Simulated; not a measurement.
CaCl2: stable or not

It was reached by relaxing an invented guess, and it needn't be the stable form of this composition.

Theory: DFT PBE, scalar-relativistic, plane waves, PAW. Settings of the last relaxation (6-atom cell): 420 eV, 6×6×4 k points, Gaussian smearing of 0.02 eV, no spin polarisation.

Space group Cmc2_1 (No. 36). a = 6.944 Å, b = 7.141 Å, c = 6.744 Å, α = 90.00°, β = 90.00°, γ = 90.00°
```json
{"atom": "Ca", "site": "4a", "symmetry": "m..", "x": "0.5000", "y": "0.8180", "z": "0.7952"}
{"atom": "Cl", "site": "8b", "symmetry": "1", "x": "0.2561", "y": "0.9218", "z": "0.1024"}
```

Formation energies are uncorrected and refer to the elements' standard structures at the same level (Cl₂ as a molecule).

Problem. These tests were run: energy against the elements; phonons on a 2×2×1 q mesh; elastic tensor. What do they show?

Solution.

```csv
test,result
energy against the elements,−2.374 eV/atom
phonons on a 2×2×1 q mesh,imaginary modes down to 46i cm⁻¹
elastic tensor,least eigenvalue 5 GPa
```

It fails one test: phonons on a 2×2×1 q mesh. So it isn't even a local minimum.

The run for the phonons used a 6×6×4 k mesh. The run for the elastic tensor used a 6×6×4 k mesh.

Wall-clock times, where recorded: PBE single point (6 atoms), 7.5 s; PBE cell relaxation (6 atoms), 87 s; PBE phonon run, 12 min; PBE elastic-constant run (6 atoms), 20 min. They ran on one thread of Intel Xeon Platinum 8375C (Ice Lake). The times give a sense of scale, and aren't a controlled comparison. The hosts were shared with other jobs. The program was a development build.
